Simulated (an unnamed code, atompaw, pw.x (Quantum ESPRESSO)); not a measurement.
**What a changed setting does to a pw.x run (fcc Si)**

Potential: PAW, atompaw 4.2.0.5, LDA (PW92); core [Ne], reference 3s1.75 3p2.25; waves: 3s (bound): rc 2.00 bohr; 3s channel at -0.3 Ry: rc 2.00 bohr; 3p (bound): rc 2.00 bohr; 3p channel at 3.55 Ry: rc 2.00 bohr; local part: ultrasoft scheme with l = 2 at 1 Ry, radius 1.32 bohr; core correction: smooth core density matched at 1.20 bohr; augmentation: besselshape compensation charge, radius 1.90 bohr; PAW radius 2.00 bohr; waves and projectors: custom rrkj vanderbiltortho.

The reference run (k-mesh 15³, cutoffs 40/400 Ry, Fermi–Dirac 0.01 Ry, mixing_beta 0.4, conv_thr 1e-9, no spin) gives -0.34 GPa at 13.850 Å³/atom, where all-electron LAPW gives 0.45 GPa. This run, with its own iteration cap, changes ecutrho/ecutwfc to 1, a wrong or extreme entry chosen on purpose.

```
&control
  calculation='scf', prefix='x', pseudo_dir='./', outdir='./tmp', tstress=.true., disk_io='none'
/
&system
  ibrav=0, nat=1, ntyp=1, ecutwfc=40, ecutrho=40, nbnd=9,
  occupations='smearing', smearing='fd', degauss=0.01
/
&electrons
  conv_thr=1e-09, mixing_beta=0.4, electron_maxstep=70
/
ATOMIC_SPECIES
Si 1.0 Si.UPF
CELL_PARAMETERS angstrom
  0.00000000 1.90607474 1.90607474
  1.90607474 0.00000000 1.90607474
  1.90607474 1.90607474 0.00000000
ATOMIC_POSITIONS crystal
Si 0.0000 0.0000 0.0000
K_POINTS automatic
15 15 15 0 0 0
```

```bash
pw.x < Si.scf.in > Si.scf.out
```

Task: How does the run end?

Result: It stops with "set_cutoff: ecutrho <= ecutwfc?!?".

```
Error in routine set_cutoff (1):
     ecutrho <= ecutwfc?!?
```

The run took about 0.5 s on one core of a shared host (AMD EPYC 9R45 96-Core Processor, 96 threads, 376 GiB, load 71).

The version of Quantum ESPRESSO was 7.5.
